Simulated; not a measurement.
## Two states of CoRhO2

```
CELL_PARAMETERS angstrom
5.31747 0.06021 0.00106
0.07575 6.79920 -0.09985
0.00101 -0.07524 5.23774
ATOMIC_POSITIONS crystal
Co 0.05647 0.12237 0.99369
Co 0.91388 0.87088 0.48675
Co 0.43231 0.61372 0.51133
Co 0.55981 0.36937 0.00665
Rh 0.40533 0.15324 0.51152
Rh 0.58483 0.85946 0.01520
Rh 0.08953 0.61659 0.99815
Rh 0.87387 0.36261 0.49841
O 0.09439 0.11105 0.34696
O 0.98655 0.90685 0.81381
O 0.45993 0.58987 0.83963
O 0.52794 0.36799 0.31316
O 0.39235 0.14663 0.89211
O 0.61822 0.89069 0.44001
O 0.14379 0.59902 0.43350
O 0.87886 0.38505 0.91142
```

Single point with PBE, with U_eff = 3.74 eV on Co d (all-electron-ortho-atomic projectors). Cutoff 420 eV, PAW datasets, 4×3×4 (shifted by 0.5, 0.5, 0 steps) k mesh, fermi-dirac filling (width 0.1 eV).

State A: Co1 up, Co2 down, Co3 up, Co4 down, Rh5 up, Rh6 up, Rh7 down, Rh8 down (collinear spin). State B: Co1 up, Co2 up, Co3 up, Co4 up, Rh5 down, Rh6 down, Rh7 down, Rh8 down (collinear spin).

Question: Compare the two self-consistent states.

Answer: State A is lower by 6.6 meV an atom at zero smearing; in free energy at this smearing B lies +6.1 meV an atom from A. So small a gap isn't resolved on this mesh where a state is a metal.

```
state  free energy (meV/atom)  largest moment in a small sphere (μB)  net moment (μB/cell)  gap on mesh (eV)  pressure (GPa)  largest force (eV/Å)
    A                     0.0                                   2.17                  0.42             metal            20.9                  8.61
    B                     6.1                                   2.15                  6.25             metal            20.8                  8.80
```

Origin: a cell with some sites substituted, so it need not be a known compound. Caveats: another magnetic order, which this cell may not hold, can open a gap; the k mesh is coarse if the cell is a metal; atoms or cell far from equilibrium.

Time and hardware: of two timed runs behind this (inputs of 16 atoms), the shorter took 3.2 min of wall time and the longer 6.6 min, on 2 threads (processor not recorded). The program was a development build.
